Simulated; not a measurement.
# BeS (P6_3mc) at 2 levels of theory

One geometry, relaxed with PBE; plane waves with PAW potentials, scalar-relativistic. No spin polarisation. Gaps are the least over mesh and band path; pressure is positive in compression.

```cif
data_structure
_symmetry_space_group_name_H-M 'P6_3mc'
_symmetry_Int_Tables_number 186
_cell_length_a 3.4434
_cell_length_b 3.4434
_cell_length_c 11.2960
_cell_angle_alpha 90.000
_cell_angle_beta 90.000
_cell_angle_gamma 120.000
_cell_volume 116.00
loop_
_atom_site_label
_atom_site_type_symbol
_atom_site_symmetry_multiplicity
_atom_site_Wyckoff_symbol
_atom_site_fract_x
_atom_site_fract_y
_atom_site_fract_z
_atom_site_occupancy
Be1 Be 2 a 0.00000 0.00000 0.18680 1
Be2 Be 2 b 0.33333 0.66667 0.43712 1
S1 S 2 a 0.00000 0.00000 0.99992 1
S2 S 2 b 0.33333 0.66667 0.24930 1
```

```tsv
level	cutoff (eV)	k mesh	gap (eV)	pressure (GPa)
PBE	420	12×12×2	3.61	0.0
```

Q: What comes out on the same cell with LDA?

A:
```tsv
level	cutoff (eV)	k mesh	gap (eV)	pressure (GPa)
LDA	420	12×12×2	3.41	-4.6
```

It was reached by relaxing an invented guess, and it needn't be the stable form of this composition.

Wall time of the runs with 8 atoms in the input, where recorded: LDA single point, 61 s; PBE cell relaxation, 66 s; PBE single point, 4.9 min. They ran on one thread of Intel Xeon at 2.5 GHz (Skylake/Cascade Lake). The times give a sense of scale, and aren't a controlled comparison. The hosts were shared, so the times are rough. The program was a development build.
